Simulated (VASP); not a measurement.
Crystal: TiI2.

```xyz
3
Lattice="0.0000 3.6670 3.6670 3.6670 0.0000 3.6670 3.6670 3.6670 0.0000" Properties=species:S:1:pos:R:3 pbc="T T T"
Ti    0.0000    0.0000    0.0000
I     1.8335    1.8335    1.8335
I     5.5006    5.5006    5.5006
```

The cell comes from a database or a generator and needn't be the stable form of this composition.

- Program: VASP 6.6.1
- Task: relaxation of cell and atoms
- Functional: PBE
- Potentials or basis: VASP PAW PBE potentials, release 64 (Ti_pv, I)
- Cutoff: 600 eV
- k mesh: 6 × 6 × 6
- Occupations: fermi-dirac, width 0.05 eV
- Spin: no spin polarisation

At the start: pressure -2.8 GPa; volume 32.87 Å³/atom.

Task: How do energy, volume and symmetry change on relaxing?

Result: Over 3 steps the energy falls by 25.9 meV/atom and the volume is 30.13 Å³/atom (-8.3 %); space group Fm-3m (No. 225, to 0.05 Å).

Step by step:
```
step  energy change (eV)  largest force (eV/Å)  pressure (GPa)  volume (Å³)
   1              0.0000                0.0000           -2.75        98.62
   2             -0.0775                0.0000           -0.17        90.77
   3             -0.0777                0.0000           -0.01        90.39
```

Final structure:
```yaml
crystal:
  lattice:
    - [0.00000, 3.56209, 3.56209]
    - [3.56209, 0.00000, 3.56209]
    - [3.56209, 3.56209, 0.00000]
  atoms:
    - { symbol: Ti, position: [0.00000, 0.00000, 0.00000] }
    - { symbol: I, position: [0.25000, 0.25000, 0.25000] }
    - { symbol: I, position: [0.75000, 0.75000, 0.75000] }
```

Run time: the PBE cell relaxation behind this (3 atoms in its input) took 45 s of wall time on one MPI rank of Intel Xeon 6975P-C (Granite Rapids). Command: `mpirun -np 1 vasp_std > vasp.out`. The host was shared with other jobs.
